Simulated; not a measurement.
**Ti started at a second open point in rutile TiO2, 73 atoms, charge 0**

All numbers come from an electronic-structure code (PAW, plane waves, no spin–orbit coupling) at the single k point (¼, ¼, ¼) without its symmetry partners. The atoms were relaxed with PBEsol in a fixed cell; other functionals are single points on those atoms unless said otherwise. The valence top and gap of the host come from its small cell on a dense mesh, with the band extrema sought between the mesh points, lined up by the mean potential, PBEsol gap 1.87 eV, r²SCAN gap 2.24 eV.

Cell: a = 9.183 Å, b = 9.183 Å, c = 8.817 Å, α = 90.00°, β = 90.00°, γ = 90.00°.

Nearest atoms after relaxation, from the placed atom (for vacancies from the middle of the vacant sites): O at 1.91 Å, O at 1.91 Å, O at 2.01 Å, O at 2.01 Å, O at 2.02 Å, O at 2.02 Å, Ti at 2.56 Å, Ti at 2.56 Å.

Chemical potentials μ are those of reference phases of the elements at zero temperature by the same functional (the usual solids, diamond for C, grey Sn, and the molecules H2, N2, O2, F2, Cl2, Br2 and S8).

```tsv
functional	E(defect) − E(host) − Σ nμ + q·E_VBM (eV)	monopole (eV)	alignment (eV)	formation energy at E_F = VBM (eV)	moment (μB)	wall time, shared host
PBEsol	-1.65	0.00	0.00	-1.65	2.0	26 s on NVIDIA GB300 (relaxation)
r²SCAN	-1.24	0.00	0.00	-1.24	2.0	13 s on NVIDIA GB300
```

r²SCAN one-electron levels near the gap (the ten most localised at most), from the host's valence top:

```tsv
level (eV)	spin	filling	atoms sharing it	element of the atom with most weight
-0.16	down	1.00	43.1	spread
-0.14	up	1.00	43.3	spread
2.17	up	1.00	13.3	Ti
2.20	down	1.00	10.9	Ti
2.51	up	1.00	31.3	spread
```

All elements are taken at their own reference at once; growth conditions shift these energies, within the limits that competing phases set.

One k point and a cell of this size can leave errors of several tenths of an eV in such numbers.
